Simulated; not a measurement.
# Structures of CsOs₃: which is lowest?

Plane-wave DFT with scalar-relativistic PAW potentials, cutoff 420 eV, Γ-centred meshes chosen by cell and gap, Gaussian smearing with energies taken to zero width. Every cell was relaxed (cell and atoms) in a run of its own, within the symmetry of its start. Functional: PBE.

Relaxed structures (starts from databases or built by putting these elements on another compound's sites):
A. Pm-3n, 8 atoms in the computed cell, a = 5.285 Å; sites (symmetry × multiplicity) Cs m-3. × 2, Os -4m.2 × 6; start: built
B. Fm-3m, 4 atoms in the computed cell, a = 6.584 Å; sites (symmetry × multiplicity) Cs m-3m × 4, Os -43m × 8 + m-3m × 4; start: built
C. Pm-3m, 4 atoms in the computed cell, a = 4.117 Å; sites (symmetry × multiplicity) Cs m-3m × 1, Os 4/mm.m × 3; start: built

Problem. Rank them by energy. Could pressure change the order?

Solution.
```csv
structure,group,E − E(lowest) (meV/atom),V (Å³/atom),gap on mesh (eV)
B,Fm-3m,0.0,17.84,0.00
C,Pm-3m,254,17.44,0.00
A,Pm-3n,511,18.45,0.00
```

B is lowest, 254 meV/atom under C. The two lowest differ in volume by under 3 %, too little for a first-order estimate of what pressure does to that pair (other pairs aren't weighed here); with rigid cells even 3 % in favour of the higher one would need about 76 GPa. Other structures may lie lower than all of these, and vibrations aren't counted.

Spin-orbit coupling is left out, which matters for the bands of heavy elements.

Cost: 3 timed runs behind this (PBE cell relaxation; inputs of 4 to 8 atoms) took 39 to 96 s of wall time each, on one thread of Intel Xeon Platinum 8259CL (Skylake/Cascade Lake). Launch command: `dft run input.yaml --threads 1 --pin off --max-ram 2560MiB --backend cpu --events-out ev --progress --plain --runs-dir out`. The hosts were shared, and the program was a development build.
